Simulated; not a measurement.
## How well defined is a computed U? GdCu by linear response

```cif
data_structure
_symmetry_space_group_name_H-M 'P 1'
_symmetry_Int_Tables_number 1
_cell_length_a 3.5020
_cell_length_b 3.5020
_cell_length_c 3.5020
_cell_angle_alpha 90.000
_cell_angle_beta 90.000
_cell_angle_gamma 90.000
_cell_volume 42.95
loop_
_atom_site_label
_atom_site_type_symbol
_atom_site_fract_x
_atom_site_fract_y
_atom_site_fract_z
_atom_site_occupancy
Gd1 Gd 0.00000 0.00000 0.00000 1
Cu1 Cu 0.50000 0.50000 0.50000 1
```

Plane waves and PAW, scalar-relativistic (no spin–orbit coupling), 8×8×8 k-mesh, space group Pm-3m; spin: collinear, parallel start. U acts on the Gd 4f shell and is computed by perturbation theory on the q mesh given, once.

Q: Which U does each protocol give?

A: 
| functional | mode | start | q mesh | projectors | cutoff (eV) | U (eV) | occupation in the last response cycle | gap with U | largest moment with U (μB) |
| --- | --- | --- | --- | --- | --- | --- | --- | --- | --- |
| PBE | one shot | U = 0 | 2×2×2 | all electron orthogonalised atomic | 420 | Gd 4f: 4.69 | 7.12 | zero (metallic on this mesh) | 7.10 |
| PBE | one shot | U = 0 | 1×1×1 | all electron orthogonalised atomic | 420 | Gd 4f: 4.07 | 7.12 | zero (metallic on this mesh) | 7.10 |
| PBE | one shot | U = 0 | 2×2×2 | atomic | 420 | Gd 4f: 3.67 | 7.16 | zero (metallic on this mesh) | 7.10 |

U is the difference of the inverse responses of the shell's occupation to a shift of its level, χ0⁻¹ − χ⁻¹. For the run that gives 3.67 eV: 1/(-0.2548) − 1/(-0.1317) = -3.92 + 7.59 = 3.67 eV. χ0 is the response at fixed potentials; the self-consistent χ is smaller in size, because the electrons' repulsion opposes the change. With all else alike, changing the q mesh from 2×2×2 to 1×1×1 moves U by -0.62 eV; changing the projectors from all electron orthogonalised atomic to atomic moves U by -1.02 eV. The values for Gd 4f spread over 1.0 eV, so a U holds for its own projectors and protocol alone. Of 5 runs of this kind 2 are left out: 2 are in doubt (a U out of range, a response too weak to invert, a state that may not be the lowest or a known fault).

Caveats: U still moves with the q mesh, and no finer one shows it settled; filled bands differ between k-points; near a full or half-full shell U depends strongly on the state from which it is measured; only parallel moments were run, and the real order may differ; the cell was built on a prototype listed for this compound, which may not be its ambient form.

Run times: 3 timed runs behind this (inputs of 2 atoms) took 14 to 31 s of wall time each, on 4 threads of Arm Neoverse V1. Launch command: `dft run input.yaml --threads 4 --pin off --max-ram 6144MiB --backend cpu --events-out ev --progress --plain --runs-dir out`. The hosts were shared with other jobs. The program was a development build.
